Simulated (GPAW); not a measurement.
A run of GPAW 26.7.0 is set up as follows.

File run.py:

```python
from ase import Atoms
from ase.dft.bandgap import bandgap
from ase.io import write
from ase.units import GPa
from gpaw import GPAW, PW

atoms = Atoms(['Cu', 'Cu', 'O', 'O'],
              cell=[[3.2880244267, 0.0, 0.0],
                    [-1.6440122134, 2.8475126818, 0.0],
                    [0.0, 0.0, 5.38502486]],
              scaled_positions=[[0.6666666667, 0.3333333333, 0.0],
                                [0.3333333333, 0.6666666667, 0.5],
                                [0.6666666667, 0.3333333333, 0.6252],
                                [0.3333333333, 0.6666666667, 0.1252]],
              pbc=True)

calc = GPAW(mode=PW(800),
            xc='PBE',
            kpts={'size': (9, 9, 5), 'gamma': True},
            occupations={'name': 'fermi-dirac', 'width': 0.05},
            setups={'Cu': ':d,8.0'},
            nbands=33,
            convergence={'density': 1e-05, 'energy': 1e-05},
            maxiter=150,
            txt='gpaw.txt')
atoms.calc = calc
energy = atoms.get_potential_energy()
forces = atoms.get_forces()
stress = atoms.get_stress()
calc.write('gs.gpw')
write('result.traj', atoms)
print(f'Energy: {energy:.6f} eV')
print('Forces (eV/A):')
print(forces.round(4))
print('Stress (GPa):', (stress / GPa).round(3))
print('Fermi level:', round(calc.get_fermi_level(), 4), 'eV')
print(f'Gap: {bandgap(calc)[0]:.4f} eV, direct: {bandgap(calc, direct=True)[0]:.4f} eV')
```

Potentials or basis: GPAW PAW data sets (gpaw-data 1.2.1), pw.

Launch:

```sh
$ OMP_NUM_THREADS=1 python run.py
```

Problem. Predict the pressure.

Solution. -7.0 GPa.

Problem. What does it give for the band gap on the k mesh?

Solution. None (metal or under the smearing width).

Stress tensor (GPa, compression positive):
```
-7.79  0.00  0.00
 0.00 -7.79  0.00
 0.00  0.00 -5.45
```

Caveat: with this Cu data set, volumes or pressures lay over 1.5 % or 2 GPa off other programs in two to four cells of ten; the run has no spin polarisation; U without spin polarisation on a metal has little footing.

Run time: the PBE+U single point behind this (4 atoms in its input) took 1.9 min on one thread of Intel Xeon Platinum 8259CL (Skylake/Cascade Lake). The host was shared with other jobs.
